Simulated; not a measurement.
Input

```yaml
crystal:
  lattice:
    - [-2.0985562613, 2.0985562613, 2.0985562613]
    - [2.0985562613, -2.0985562613, 2.0985562613]
    - [2.0985562613, 2.0985562613, -2.0985562613]
  atoms:
    - { symbol: Na, position: [0.0, 0.0, 0.0] }
hamiltonian:
  xc: pbe
  pseudopotentials:
    kind: paw_fr
    paw:
      Na: "pseudopotentials/Na.paw"
basis:
  ecutwfc: 420
  fft_grid_basis: typed
kpoints:
  mp_grid: { grid: [11, 11, 11], shift: [0, 0, 0] }
magnetization:
  noncollinear: true
  spin_orbit: true
scf:
  occupations: { method: fermi_dirac, width: 0.1 }
```

and its output:

```
Engine: dft, x86_64-unknown-linux-gnu
Pseudopotentials: kind: paw_fr
Pseudopotential: Na, paw_fr, valence charge 9, recommended cutoff 420 eV (normal) 
Functional definition: PBE
  parameter kappa = 0.804
  parameter beta = 0.06672455060314922
  exchange = pbe_x(kappa = kappa, mu = beta*pi^2/3)
  correlation = pbe_c(beta = beta)
non-collinear run that drives no moment, with spin-orbit: no starting moment large enough to seed its density (crystal.atoms[].spin), no starting occupations that ask for one, no magnetisation constraint and no magnetic field, so the semilocal B_xc is pinned to zero
Crystal: 1 atoms, lattice volume = 36.968 Å³
Basis set: ecut = 420 eV, 683 PW (Γ)
Bands: 18, of which v1, the nominal top of the filled ones, is band 9 counted from 1 (8 counted from 0)
Symmetry: 48 space group operations + 48 with time reversal
Magnetic group: BNS 229.141 (UNI 1643), of the structure as read, at distance tolerance 3.3e-5 Å
k-points: 56 of 1331
Projection manifold: j_resolved (fully-relativistic pseudo-atomic orbitals)
Non-local potential: Na, projectors of the file, l = 0: 3, l = 1: 4, l = 2: 2
PAW form: soft (Blöchl's): semilocal exchange-correlation on the pseudo side does not see the compensation charge
PAW one-centre angular grid: Na, 110 points (default); XC on 185 of its mesh's 2595 points in the sphere
Initial density: superposition of atomic densities (chi_scale 0.1, normalization cell)
Initial wavefunctions: pseudopotential atomic-orbital guess
Functional: x = pbe(κ = 0.804, μ = 0.2195149727645171), c = pbe(β = 0.06672455060314922)
SCF iter   1: F=—  HF=-1486.449985 eV  |F-HF|=—  |Δ(HF+E_count)|=         —  Δρ=4.11e-3  dr2=1.16e-2  dr2_m=0.00e0 (ungated)  ethr=3.10e-3  |M|=0.00e0 ∫|m|=0.00e0 μB  |m|>n=0.0e0 m-floor=0.0e0 τ_xc=0.0e0  β_m=0.30  ⟨swp⟩=5.3  Hψ=2410  notcnv=0  defer=2
spin=Noncollinear: Kerker preconditioning applied to the charge; magnetization (m_x, m_y, m_z) channels mix plain (no charge-response kernel on spin).
SCF iter   2: F=—  HF=-1486.449003 eV  |F-HF|=—  |Δ(HF+E_count)|=   9.82e-4  Δρ=3.30e-3  dr2=7.89e-3  dr2_m=0.00e0 (ungated)  ethr=1.29e-4  |M|=0.00e0 ∫|m|=0.00e0 μB  |m|>n=0.0e0 m-floor=0.0e0 τ_xc=0.0e0  β_m=0.50  ⟨swp⟩=1.2  Hψ=739  notcnv=0  defer=22
SCF iter   3: F=—  HF=-1486.448017 eV  |F-HF|=—  |Δ(HF+E_count)|=   9.86e-4  Δρ=1.15e-3  dr2=9.09e-4  dr2_m=0.00e0 (ungated)  ethr=8.77e-5  |M|=0.00e0 ∫|m|=0.00e0 μB  |m|>n=0.0e0 m-floor=0.0e0 τ_xc=0.0e0  β_m=0.70  ⟨swp⟩=1.8  Hψ=515  notcnv=0  defer=22
SCF iter   4: F=—  HF=-1486.447933 eV  |F-HF|=—  |Δ(HF+E_count)|=   8.40e-5  Δρ=1.05e-4  dr2=1.93e-6  dr2_m=0.00e0 (ungated)  ethr=1.01e-5  |M|=0.00e0 ∫|m|=0.00e0 μB  |m|>n=0.0e0 m-floor=0.0e0 τ_xc=0.0e0  β_m=0.85  ⟨swp⟩=1.0  Hψ=429  notcnv=0  defer=24
SCF iter   5: F=—  HF=-1486.447933 eV  |F-HF|=—  |Δ(HF+E_count)|=   3.86e-7  Δρ=6.04e-5  dr2=8.90e-7  dr2_m=0.00e0 (ungated)  ethr=2.14e-8  |M|=0.00e0 ∫|m|=0.00e0 μB  |m|>n=0.0e0 m-floor=0.0e0 τ_xc=0.0e0  β_m=0.93  ⟨swp⟩=2.0  Hψ=682  notcnv=0  defer=24
SCF iter   6: F=-1486.447934 eV  HF=-1486.447934 eV  |F-HF|=6.53e-8  |Δ(HF+E_count)|=   3.41e-7  Δρ=1.38e-5  dr2=5.80e-8  dr2_m=0.00e0 (ungated)  ethr=1.11e-9  |M|=0.00e0 ∫|m|=0.00e0 μB  |m|>n=0.0e0 m-floor=0.0e0 τ_xc=0.0e0  ⟨swp⟩=1.0  Hψ=1344  notcnv=0
SCF 1 converged in 6 iterations: F = -1486.447934 eV  dr2 = 5.80e-8
SCF converged after 6 iterations
Magnetization: |M| = 0.0000 μB,  M = (+0.0000, +0.0000, +0.0000) μB
Absolute magnetization: 0.0000 μB (∫|m|)
  site 0: m = (+0.0000, +0.0000, +0.0000) μB, |m| = 0.0000 μB  (R = 1.50 Å)
Free energy (F): -1486.447934 eV
Harris-Foulkes:  -1486.447934 eV  (|F-HF|=6.53e-8)
Internal energy: -1486.434047 eV  (E = F + TS)
E sigma→0 (E₀):  -1486.440990 eV
Entropy (-TS):   -0.013887 eV (-13.887 meV/atom)
Fermi energy:    1.777633 eV
--- Per-component energies (eV) ---
  E_band       = -240.995202
  E_kinetic    = 120.170713
  E_local      = -1441.937514  (includes V_loc(G=0)·N_el)
  E_nonlocal   = 115.096519
  E_hartree    = 527.432894
  E_xc         = -38.355389
  E_vxc        = -49.281502  (∫ρ·V_xc dr)
  E_paw        = -263.172475  (= ΣΔE_a)
  E_vpaw       = -39.904221  (= ΣTr[D̂ρ^β])
  E_aug_tail   = -0.000032  (compensation charges beyond the density's cutoff)
  E_ewald      = -505.668762
  E_smearing   = -0.013887  (= −TS)
  E_closure    = 0.000000  (closes the sum)
  Σ components = -1486.447934   (vs F -1486.447934, Δ=0.00e0)
```

The run behind this needed 3.4 s of wall time on one thread (processor not recorded). The program was a development build.
